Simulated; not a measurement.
This SiP2 structure is the end of a relaxation. The cell was found from a structure generator's guess, not taken from experiment.

Computed with DFT PBE, scalar-relativistic, plane waves, PAW. Cutoff 420 eV, Γ-centred mesh, Gaussian smearing, no spin polarisation.

```
Si P
1.0
     6.24290    0.00000    0.00000
     0.00000    6.24290    0.00000
     0.00000    0.00000    2.50412
Si P
2 4
Direct
  0.00000 0.00000 0.00000
  0.50000 0.50000 0.00000
  0.12512 0.37488 0.00000
  0.37488 0.87488 0.00000
  0.87488 0.62512 0.00000
  0.62512 0.12512 0.00000
```

The zero of energy is the elements' standard structures at the same level; no fitted shifts are applied. The references include black phosphorus.

(1) What space group does it have?

(2) What is its formation energy per atom?

(3) Is it a metal?

(4) From what recipe could a structure generator have reached it?

Answers

(1) P4/mbm (No. 127). Conventional cell: a = 6.243 Å, c = 2.504 Å. Si is surrounded by 4 P at 2.47 Å and 2 Si at 2.50 Å; P has 1 P at 2.21 Å, 2 Si at 2.47 Å and 2 P at 2.50 Å.

(2) +0.06 eV/atom. The separate elements lie lower, so it is unstable against them.

(3) Yes, bands cross the Fermi level on the 6×6×16 mesh.

(4) One such recipe: 4-, 6-connected net, elements by coordination (P4/mbm, No. 127). Other recipes can lead to the same cell.

The last run used a 6×6×16 mesh (in the run's order of axes) for its 6-atom cell and Gaussian smearing of 0.10 eV. The reference form of P is held partly by dispersion forces, which this level lacks. Symmetry constrained the relaxation, so the result can be a saddle point.

Wall time of the runs with 6 atoms in the input, where recorded: PBE single point, 2.7 s; PBE cell relaxation (2 runs), 44 to 75 s each. They ran on one thread of Arm Neoverse V2. Launch command: `dft run input.yaml --threads 1 --pin off --max-ram 2048MiB --backend cpu --events-out ev --progress --plain --runs-dir out`. This isn't a like-for-like benchmark. The hosts were shared with other jobs. The program was a development build.
